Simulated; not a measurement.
Level of theory: DFT PBE, scalar-relativistic, plane waves, PAW. Settings: cutoff 420 eV, Γ-centred meshes spaced at most about 0.3 Å⁻¹, and about 0.25 Å⁻¹ or finer for metals (2π included), Gaussian smearing. No spin polarisation in the final relaxations.

These are static total energies at zero pressure. All come from trial cells, and lower structures may exist.

Question: Order these relaxed structures of In2GeO2 by energy, lowest first, with the energy over the lowest of them.
A.

```xyz
5
Lattice="-1.9133 1.9133 5.9651 1.9133 -1.9133 5.9651 1.9133 1.9133 -5.9651" Properties=species:S:1:pos:R:3 pbc="T T T"
In    0.0000    0.0000    4.0817
In    0.0000    0.0000    7.8486
Ge    0.0000    0.0000    0.0000
O     0.0000    1.9133    2.9826
O     1.9133    0.0000    2.9826
```

B.

```xyz
5
Lattice="-1.6053 1.6053 7.7712 1.6053 -1.6053 7.7712 1.6053 1.6053 -7.7712" Properties=species:S:1:pos:R:3 pbc="T T T"
In    0.0000    0.0000    5.3062
In    0.0000    0.0000   10.2362
Ge    0.0000    0.0000    0.0000
O     0.0000    0.0000    3.0339
O     0.0000    0.0000   12.5085
```

C.

```xyz
5
Lattice="-2.8118 2.8118 4.0689 2.8118 -2.8118 4.0689 2.8118 2.8118 -4.0689" Properties=species:S:1:pos:R:3 pbc="T T T"
In    0.0000    2.8118    0.0000
In    2.8118    0.0000    0.0000
Ge    0.0000    0.0000    4.0689
O     0.0000    2.8118    2.0345
O     2.8118    0.0000    2.0345
```

D.

```xyz
5
Lattice="3.5962 0.0000 0.0000 -1.7981 3.1144 0.0000 0.0000 0.0000 9.1448" Properties=species:S:1:pos:R:3 pbc="T T T"
In    1.7981    1.0381    8.1199
In    0.0000    2.0763    4.3747
Ge    0.0000    2.0763    1.5773
O     1.7981    1.0381    1.4499
O     0.0000    0.0000    5.0539
```

Answer: D (0 meV/atom), B (21 meV/atom), A (50 meV/atom), C (544 meV/atom). Forms: D P3m1; B I4/mmm; A I4/mmm; C I4/mmm.

Weakly bound directions are ill-defined at this level, which has no dispersion term (P3m1, I4/mmm at 16.0 Å³/atom), and this can change margins and order among such cells. Cells relaxed within their symmetry can be saddle points. Some types were kept out of the candidates beforehand, so the set may lack a known form.

Cost: 4 of the runs behind this (PBE cell relaxation; inputs of 5 atoms) needed 2.5 to 16 min of wall time each, on one thread of Intel Xeon at 2.5 GHz (Skylake/Cascade Lake). Launch command: `dft run input.yaml --threads 1 --pin off --max-ram 2560MiB --backend cpu --events-out ev --progress --plain --runs-dir out`. The hosts were shared with other jobs. The program was a development build.
